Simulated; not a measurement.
**ThP (rocksalt): a short molecular-dynamics run**

Aim: set a supercell of ThP (rocksalt) with 24 atoms in motion for 40 steps of 2 fs under a Langevin thermostat at 900 K, and follow temperature, energy and positions.

Method: DFT PBE, scalar-relativistic, plane waves, PAW.

2 further runs of the same task are left out: 2 set aside as unsound or not needed.

## (1) The starting structure

The cell holds 24 atoms (P12Th12): a = 12.426 Å, b = 8.284 Å, c = 8.284 Å, α = 60.00°, β = 60.00°, γ = 60.00°.

Its coordinates follow in the input file.

The cell is a 3×2×2 repeat of the one that an earlier session relaxed at this level (25.126 Å³/atom, 0.00 GPa).

## (2) The run

Input file input.yaml:

```yaml
crystal:
  lattice:
    - [0.0, 8.7867774675, 8.7867774675]
    - [5.857851645, 0.0, 5.857851645]
    - [5.857851645, 5.857851645, 0.0]
  atoms:
    - { symbol: Th, position: [0.1666666667, 0.25, 0.25] }
    - { symbol: P, position: [0.0, 0.0, 0.0] }
    - { symbol: Th, position: [0.1666666667, 0.25, 0.75] }
    - { symbol: P, position: [0.0, 0.0, 0.5] }
    - { symbol: Th, position: [0.1666666667, 0.75, 0.25] }
    - { symbol: P, position: [0.0, 0.5, 0.0] }
    - { symbol: Th, position: [0.1666666667, 0.75, 0.75] }
    - { symbol: P, position: [0.0, 0.5, 0.5] }
    - { symbol: Th, position: [0.5, 0.25, 0.25] }
    - { symbol: P, position: [0.3333333333, 0.0, 0.0] }
    - { symbol: Th, position: [0.5, 0.25, 0.75] }
    - { symbol: P, position: [0.3333333333, 0.0, 0.5] }
    - { symbol: Th, position: [0.5, 0.75, 0.25] }
    - { symbol: P, position: [0.3333333333, 0.5, 0.0] }
    - { symbol: Th, position: [0.5, 0.75, 0.75] }
    - { symbol: P, position: [0.3333333333, 0.5, 0.5] }
    - { symbol: Th, position: [0.8333333333, 0.25, 0.25] }
    - { symbol: P, position: [0.6666666667, 0.0, 0.0] }
    - { symbol: Th, position: [0.8333333333, 0.25, 0.75] }
    - { symbol: P, position: [0.6666666667, 0.0, 0.5] }
    - { symbol: Th, position: [0.8333333333, 0.75, 0.25] }
    - { symbol: P, position: [0.6666666667, 0.5, 0.0] }
    - { symbol: Th, position: [0.8333333333, 0.75, 0.75] }
    - { symbol: P, position: [0.6666666667, 0.5, 0.5] }
basis:
  ecutwfc: 420
  ecutrho_ratio: 4
kpoints:
  mp_grid: { grid: [2, 2, 2] }
hamiltonian:
  xc: pbe
scf:
  occupations: { method: gaussian, width: 0.05 }
output:
  forces: true
  stress: true
  eigenvalues: true
md:
  timestep: 2.0
  n_steps: 40
  ensemble: nvt_langevin
  temperature: 900
  initial_velocities: maxwell_boltzmann
  seed: 314398
```

On the command line:

```sh
> dft run input.yaml --threads 8 --pin off --max-ram 12288MiB --backend cpu --events-out ev --progress --plain --runs-dir out
```

What it wrote, cut to the lines that bear on the results:

```text
Warning: md: disabling space-group detection — thermal motion breaks the input geometry's symmetry, so no spatial operation reduces the k-mesh or symmetrises the density; time reversal is kept, so that k and −k are solved as one point where they differ and the mesh holds both, and exact [...]
Warning: output.stress: scf.convergence.dr2_threshold = 2.4e-8 eV (the default of an md: trajectory) is looser than the 2.4e-9 eV advised for a printed stress (1e-10 eV for each atom of the cell: 24). What an SCF threshold leaves in a stress goes as its square root, and in the free energy [...]
Warning: RAYON_NUM_THREADS=8 ignored (pool sized by the plan → 8); use --threads N
[...]
Pseudopotentials: kind: paw
Pseudopotential: Th, paw, valence charge 12, recommended cutoff 420 eV (normal), Th.paw
Pseudopotential: P, paw, valence charge 5, recommended cutoff 420 eV (normal), P.paw
Functional definition: PBE
[...]
Crystal: 24 atoms, lattice volume = 603.026 Å³
Basis set: ecut = 420 eV, 11747 PW (Γ), exchange–correlation on 180×120×120 points (8 copies of the dense FFT grid, shifted against one another)
Bands: 126, of which v1, the nominal top of the filled ones, is band 102 counted from 1 (101 counted from 0)
Symmetry: 1 space group operations
k-points: 8
[...]
SCF iter   1: F=—  HF=-167909.905328 eV  |F-HF|=—  |Δ(HF+E_count)|=         —  Δρ=1.49e-3  dr2=6.93e-3  ethr=1.77e-3  ⟨swp⟩=9.2  Hψ=4965  notcnv=0
[...]
md step     0: t =     0.00 fs  T =   862.5 K  F+E_penalty+E_count = -167909.90158333 eV  E_kin = 2.675682 eV  P_inst = 0.3779 GPa  (8 SCF iters)
[...]
md step     4: t =     8.00 fs  T =   746.4 K  F+E_penalty+E_count = -167909.74865767 eV  E_kin = 2.315636 eV  P_inst = 0.4220 GPa  (7 SCF iters)
[...]
md step     8: t =    16.00 fs  T =   647.9 K  F+E_penalty+E_count = -167909.41112115 eV  E_kin = 2.009937 eV  P_inst = 0.6086 GPa  (6 SCF iters)
[...]
md step    12: t =    24.00 fs  T =   551.1 K  F+E_penalty+E_count = -167909.03011317 eV  E_kin = 1.709502 eV  P_inst = 0.8294 GPa  (5 SCF iters)
[...]
md step    15: t =    30.00 fs  T =   546.0 K  F+E_penalty+E_count = -167908.75345416 eV  E_kin = 1.693686 eV  P_inst = 1.0283 GPa  (5 SCF iters)
md step    16: t =    32.00 fs  T =   529.4 K  F+E_penalty+E_count = -167908.67183170 eV  E_kin = 1.642396 eV  P_inst = 1.0801 GPa  (5 SCF iters)
```

## (3) More of the same log: molecular dynamics, nvt_langevin, 900 K

The log, continued, cut to the lines that bear on the results:

```text
md step    17: t =    34.00 fs  T =   480.2 K  F+E_penalty+E_count = -167908.59405599 eV  E_kin = 1.489643 eV  P_inst = 1.1116 GPa  (5 SCF iters)
[...]
md step    23: t =    46.00 fs  T =   468.3 K  F+E_penalty+E_count = -167908.25255095 eV  E_kin = 1.452851 eV  P_inst = 1.3503 GPa  (5 SCF iters)
[...]
md step    29: t =    58.00 fs  T =   607.4 K  F+E_penalty+E_count = -167908.20350197 eV  E_kin = 1.884312 eV  P_inst = 1.3880 GPa  (5 SCF iters)
[...]
md step    35: t =    70.00 fs  T =   653.8 K  F+E_penalty+E_count = -167908.14110009 eV  E_kin = 2.028317 eV  P_inst = 1.3469 GPa  (5 SCF iters)
[...]
md step    39: t =    78.00 fs  T =   663.1 K  F+E_penalty+E_count = -167908.07105805 eV  E_kin = 2.056967 eV  P_inst = 1.3499 GPa  (5 SCF iters)
[...]
E sigma→0 (E₀):  -167908.029686 eV
Entropy (-TS):   -0.019944 eV (-0.831 meV/atom)
Fermi energy:    12.963180 eV
[...]
--- Forces (eV/Å), atoms counted from 1 ---
  atom   1  Th    -0.53261076     0.89883074     0.24574748
  atom   2  P      0.57768069    -0.62552680     1.09646335
  atom   3  Th    -0.59213105     1.24643923    -1.05428294
  atom   4  P     -0.91278138     0.29572539     0.70903457
  atom   5  Th     0.26903602     0.26555472    -1.17385049
  atom   6  P     -0.29688726    -0.06533147    -1.09275591
  atom   7  Th    -0.01869167     0.12812347     1.32523040
  atom   8  P     -1.36441762     0.12127286    -0.01983856
[...]
--- Stress (GPa, compression-positive) ---
        0.742239       0.365888       0.237353
        0.365888       1.083661      -0.193790
        0.237353      -0.193790       1.176619
  P = ⅓ Tr σ = 1.0008 GPa (10.008 kbar)
--- Band table (eV; the first three rows and the last of 8) ---
[...]
--- MD trajectory: 40 steps, t = 0.0 → 80.0 fs ---
  final state: T = 669.7 K   F+E_penalty+E_count = -167908.03965739 eV   E_kin = 2.077669 eV
```

Run time: 5.4 min. Hardware: 8 threads of Arm Neoverse V1, shared host; peak memory 3.6 GiB.

## (4) The trajectory

The trajectory, every 3 steps (energies from step 0); msd is the mean square displacement from the start, the centre of mass held:

```csv
time (fs),T (K),potential energy change (meV/atom),pressure (GPa),msd P (Å²),msd Th (Å²)
0.0,862,0.0,0.4,0.000,0.000
6.0,758,3.7,0.4,0.001,0.000
12.0,631,12.9,0.5,0.005,0.002
18.0,591,24.3,0.6,0.009,0.003
24.0,551,36.3,0.8,0.013,0.006
30.0,546,47.8,1.0,0.016,0.008
36.0,526,57.8,1.2,0.019,0.011
42.0,409,66.0,1.3,0.022,0.014
48.0,465,69.2,1.3,0.023,0.016
54.0,557,70.3,1.4,0.023,0.019
60.0,615,71.1,1.4,0.023,0.021
66.0,601,73.0,1.3,0.024,0.024
72.0,697,73.8,1.4,0.023,0.027
78.0,663,76.3,1.3,0.023,0.029
80.0,670,77.6,1.4,0.023,0.030
```

time (fs), T (K) and a bar:
```
      0.0        862 ##############################
      4.0        772 ########################
      6.0        758 #######################
     10.0        675 ##################
     14.0        619 ##############
     18.0        591 ############
     20.0        592 ############
     24.0        551 #########
     28.0        580 ###########
     32.0        529 ########
     34.0        480 #####
     38.0        442 ##
     42.0        409 
     46.0        468 ####
     48.0        465 ####
     52.0        537 ########
     56.0        565 ##########
     60.0        615 ##############
     62.0        635 ###############
     66.0        601 #############
     70.0        654 ################
     74.0        722 #####################
     76.0        715 ####################
     80.0        670 #################
```

Pair distribution over the second half of the run:

```csv
r (Å),g Th–P
0.68,0.00
0.84,0.00
1.00,0.00
1.16,0.00
1.32,0.00
1.48,0.00
1.64,0.00
1.80,0.00
1.96,0.00
2.12,0.00
2.28,0.00
2.44,0.00
2.60,0.12
2.76,3.73
2.92,9.21
3.08,4.07
3.24,0.35
```

First peaks of g(r) (not always the tallest), and, where a minimum follows, the mean number of second-named atoms round a first-named one up to the next minimum:

```csv
pair,peak (Å),height,minimum (Å),neighbours
Th–P,2.92,9.2,-,-
```

## (5) Snapshots as a file

Extended XYZ, with forces in eV/Å:

```xyz
24
Lattice="0.000 8.787 8.787 5.858 0.000 5.858 5.858 5.858 0.000" Properties=species:S:1:pos:R:3:forces:R:3 pbc="T T T" time_fs=20.0 T=592 dE=0.6782
Th    2.963    2.936    2.939   -0.383   -0.125    0.106
P     0.136    0.078    0.069   -1.095   -0.762   -0.519
Th    5.908    5.797    2.926   -0.821    0.356    0.230
P     2.870    2.977    0.115    0.453   -0.491   -0.886
Th    5.858    2.898    5.938   -0.229    0.598   -0.901
P     2.867   -0.001    2.886    0.563   -0.149    0.463
Th    8.762    5.802    5.837    0.237    0.520    0.143
P     5.814    2.906    2.953    0.582   -0.003    0.081
Th    2.893    5.903    5.786    0.237   -0.511    0.480
P     0.025    2.918    2.873   -0.147   -0.086    0.686
Th    5.866    8.771    5.827   -0.015    0.439   -0.155
P     2.838    5.826    2.941    0.795    0.491   -0.420
Th    5.870    5.839    8.774   -0.523    0.387    0.158
P     2.919    2.888    5.793    0.104    0.206    0.550
Th    8.794    8.884    8.748   -0.205   -0.514   -0.049
P     5.807    5.897    5.848    0.300   -0.382    0.053
Th    2.948    8.803    8.825    0.190    0.268   -0.576
P     0.042    5.903    5.924   -0.487   -0.256   -0.468
Th    5.854   11.704    8.812   -0.137    0.543    0.025
P     2.971    8.734    5.794   -0.421    0.556    0.318
Th    5.796    8.814   11.717    0.470   -0.112   -0.031
P     2.899    5.950    8.750    0.222   -0.463    0.139
Th    8.804   11.688   11.716   -0.144    0.100    0.124
P     5.820    8.855    8.710    0.454   -0.607    0.450
24
Lattice="0.000 8.787 8.787 5.858 0.000 5.858 5.858 5.858 0.000" Properties=species:S:1:pos:R:3:forces:R:3 pbc="T T T" time_fs=40.0 T=434 dE=1.5284
Th    3.016    2.920    2.934   -0.707    0.001    0.384
P     0.174    0.100    0.071   -1.396   -0.886   -0.526
Th    5.938    5.725    2.935   -0.941    0.968    0.126
P     2.841    3.031    0.118    0.749   -1.015   -0.862
Th    5.870    2.902    5.988   -0.071    0.743   -0.903
P     2.896   -0.047    2.891    0.202    0.064    0.573
Th    8.755    5.780    5.807    0.242    0.998    0.329
P     5.815    2.893    2.958    0.833   -0.176    0.274
Th    2.850    5.960    5.763    0.314   -1.101    0.485
P     0.084    2.940    2.969   -0.396   -0.447   -0.194
Th    5.864    8.777    5.798    0.404    0.812    0.211
P     2.811    5.830    2.897    1.002    0.494   -0.224
Th    5.860    5.809    8.775   -0.454    0.921    0.078
P     3.043    2.873    5.835   -0.795    0.350    0.156
Th    8.810    8.962    8.727   -0.214   -0.882    0.283
P     5.738    5.989    5.822    0.645   -1.122    0.253
Th    2.952    8.826    8.876    0.369    0.354   -0.905
P    -0.006    5.933    5.932   -0.180   -0.433   -0.495
Th    5.855   11.701    8.835   -0.077    1.070   -0.090
P     3.002    8.695    5.828   -0.666    1.110    0.073
Th    5.742    8.809   11.684    1.052    0.069    0.033
P     2.926    6.002    8.768   -0.006   -0.637   -0.089
Th    8.820   11.668   11.705   -0.415    0.089    0.218
P     5.822    8.950    8.636    0.504   -1.343    0.810
24
Lattice="0.000 8.787 8.787 5.858 0.000 5.858 5.858 5.858 0.000" Properties=species:S:1:pos:R:3:forces:R:3 pbc="T T T" time_fs=60.0 T=615 dE=1.7064
Th    3.049    2.883    2.928   -0.372    0.334    0.197
P     0.050    0.151   -0.037   -0.414   -1.178    0.219
Th    5.924    5.680    2.946   -0.800    1.243   -0.472
P     2.884    2.963    0.015    0.460   -0.345   -0.005
Th    5.878    2.920    6.021    0.205    0.759   -0.591
P     2.898   -0.060    3.044   -0.065    0.159   -0.957
Th    8.752    5.788    5.779    0.181    0.656    1.195
P     5.978    2.861    2.979   -0.539   -0.126    0.252
Th    2.831    5.995    5.778    0.507   -1.001    0.126
P     0.111    2.911    3.106   -0.363   -0.356   -1.699
Th    5.874    8.803    5.786    0.222    0.510    1.016
P     2.800    5.852    2.845    0.931    0.271    0.254
Th    5.833    5.790    8.808   -0.041    0.978   -0.363
P     3.070    2.902    5.870   -0.907    0.322   -0.213
Th    8.823    9.018    8.734   -0.014   -1.510    0.327
P     5.745    6.018    5.742    0.440   -1.244    0.872
Th    2.939    8.871    8.926    0.265   -0.423   -0.744
P    -0.022    5.867    5.912    0.088    0.080   -0.232
Th    5.865   11.708    8.857   -0.060    0.873   -0.344
P     2.940    8.766    5.849   -0.324    0.505    0.118
Th    5.708    8.792   11.670    1.281   -0.033   -0.142
P     2.945    5.955    8.733   -0.184    0.305    0.112
Th    8.833   11.658   11.707   -0.176    0.307   -0.013
P     5.927    8.933    8.610   -0.320   -1.086    1.086
24
Lattice="0.000 8.787 8.787 5.858 0.000 5.858 5.858 5.858 0.000" Properties=species:S:1:pos:R:3:forces:R:3 pbc="T T T" time_fs=80.0 T=670 dE=1.8619
Th    3.074    2.829    2.911   -0.533    0.899    0.246
P    -0.090    0.092   -0.141    0.578   -0.626    1.096
Th    5.907    5.642    2.951   -0.592    1.246   -1.054
P     3.071    2.929   -0.060   -0.913    0.296    0.709
Th    5.894    2.917    6.055    0.269    0.266   -1.174
P     2.894   -0.031    3.078   -0.297   -0.065   -1.093
Th    8.754    5.842    5.792   -0.019    0.128    1.325
P     6.075    2.800    3.040   -1.364    0.121   -0.020
Th    2.825    6.017    5.806    0.846   -0.655   -0.043
P     0.046    2.863    3.018    0.151   -0.215   -0.287
Th    5.906    8.830    5.816   -0.269   -0.311    0.519
P     2.888    5.906    2.872    0.184   -0.087    0.228
Th    5.788    5.752    8.820    0.729    1.007   -0.607
P     2.996    2.962    5.900   -0.206    0.136   -0.469
Th    8.846    9.063    8.738   -0.485   -1.869    0.587
P     5.795    5.897    5.666    0.017   -0.191    1.640
Th    2.923    8.918    8.965   -0.068   -1.047   -0.935
P     0.013    5.831    5.879   -0.157    0.221    0.114
Th    5.877   11.721    8.894    0.418    0.141   -0.516
P     2.862    8.880    5.908    0.179   -0.519   -0.071
Th    5.678    8.749   11.671    1.452   -0.023   -0.224
P     2.946    5.965    8.739   -0.268    0.584    0.201
Th    8.840   11.675   11.744    0.325    0.607   -0.440
P     5.875    8.784    8.724    0.023   -0.044    0.268
```

## (6) Summary of results

| quantity | value |
| --- | --- |
| length | 40 steps of 2 fs |
| temperature, first and last step | 862 and 670 K |
| temperature, second half | mean 578 K, from 409 to 722 K |
| potential energy, second half | +71 meV/atom from the start |
| mean square displacement, second half | P 0.023, Th 0.022 Å² |

Against a set 900 K the second half averages 578 K, going from 434 to 670 K over that half; 71 meV/atom has gone into potential energy, and a thermostat that acts over some 100 fs has not made it up in 80 fs. The farthest move is 0.28 Å, against a mean nearest distance of 2.9 Å at the start: no atom has changed site so far. Averages from a run of 80 fs with 24 atoms are rough. Spin–orbit coupling is left out, though the cell holds Th; in elements this heavy it can shift levels and gaps by tenths of an eV. The k-mesh is coarse, so small energy differences aren't converged.
